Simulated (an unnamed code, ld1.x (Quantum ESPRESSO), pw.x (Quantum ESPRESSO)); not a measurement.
## What a changed setting does to a pw.x run (fcc Si)

Potential: norm-conserving Troullier–Martins (Kleinman–Bylander form), ld1.x (Quantum ESPRESSO) 7.5, PBE; core [Ne], reference 3s2 3p1; waves: 3s (bound): rc 2.48 bohr; 3p (bound): rc 2.40 bohr; 3d channel at -0.1 Ry: rc 2.20 bohr; local part: the d channel; core correction: none.

The reference run (k-mesh 15³, cutoffs 35/140 Ry, Fermi–Dirac 0.01 Ry, mixing_beta 0.4, conv_thr 1e-9, no spin) gives 0.69 GPa at 14.425 Å³/atom, where all-electron LAPW gives 0.32 GPa. This run, with its own iteration cap, changes degauss to 0.002.

```
&control
  calculation='scf', prefix='x', pseudo_dir='./', outdir='./tmp', tstress=.true., disk_io='none'
/
&system
  ibrav=0, nat=1, ntyp=1, ecutwfc=35, ecutrho=140, nbnd=9,
  occupations='smearing', smearing='fd', degauss=0.002
/
&electrons
  conv_thr=1e-09, mixing_beta=0.4, electron_maxstep=60
/
ATOMIC_SPECIES
Si 1.0 Si.UPF
CELL_PARAMETERS angstrom
  0.00000000 1.93209559 1.93209559
  1.93209559 0.00000000 1.93209559
  1.93209559 1.93209559 0.00000000
ATOMIC_POSITIONS crystal
Si 0.0000 0.0000 0.0000
K_POINTS automatic
15 15 15 0 0 0
```

```bash
pw.x < Si.scf.in > Si.scf.out
```

Q: How does the run end?

A: It converges in 7 iterations; the free energy moves by +14.5 meV/atom and the pressure by -0.15 GPa. In a metal, with Fermi–Dirac smearing, F lies below its zero-width value by a term in the square of the width.

```
Message from routine setup:
     using ibrav=0 with symmetry is DISCOURAGED, use correct ibrav instead
     lattice parameter (alat)  =       5.1635  a.u.
     unit-cell volume          =      97.3447 (a.u.)^3
     number of electrons       =         4.00
     number of Kohn-Sham states=            9
     kinetic-energy cutoff     =      35.0000  Ry
     charge density cutoff     =     140.0000  Ry
     scf convergence threshold =      1.0E-09
     Exchange-correlation= PBE
     number of k points=   120  Fermi-Dirac smearing, width (Ry)=  0.0020
     iteration #  1     ecut=    35.00 Ry     beta= 0.40
     total energy              =      -7.86103467 Ry
     estimated scf accuracy    <       0.04021881 Ry
     iteration #  2     ecut=    35.00 Ry     beta= 0.40
     total energy              =      -7.85747064 Ry
     estimated scf accuracy    <       0.01202502 Ry
     iteration #  3     ecut=    35.00 Ry     beta= 0.40
     total energy              =      -7.85798602 Ry
     estimated scf accuracy    <       0.00000923 Ry
     iteration #  4     ecut=    35.00 Ry     beta= 0.40
     total energy              =      -7.85799475 Ry
     estimated scf accuracy    <       0.00000049 Ry
     iteration #  5     ecut=    35.00 Ry     beta= 0.40
     total energy              =      -7.85799482 Ry
     estimated scf accuracy    <       0.00000003 Ry
     iteration #  6     ecut=    35.00 Ry     beta= 0.40
     total energy              =      -7.85799485 Ry
     estimated scf accuracy    <          7.1E-09 Ry
     iteration #  7     ecut=    35.00 Ry     beta= 0.40
     the Fermi energy is    10.7134 ev
!    total energy              =      -7.85799485 Ry
     estimated scf accuracy    <          1.6E-10 Ry
     smearing contrib. (-TS)   =      -0.00011574 Ry
     The total energy is F=E-TS. E is the sum of the following terms:
     one-electron contribution =       4.59610922 Ry
     hartree contribution      =       0.03042384 Ry
     xc contribution           =      -2.43851359 Ry
     ewald contribution        =     -10.04589858 Ry
     convergence has been achieved in   7 iterations
          total   stress  (Ry/bohr**3)                   (kbar)     P=        5.43
     Message from routine punch:
     Nothing written, as per user request (disk_io='none')
```

The run took about 2.4 s on one core of a shared host (Neoverse-V1, 32 threads, 247 GiB, load 22).
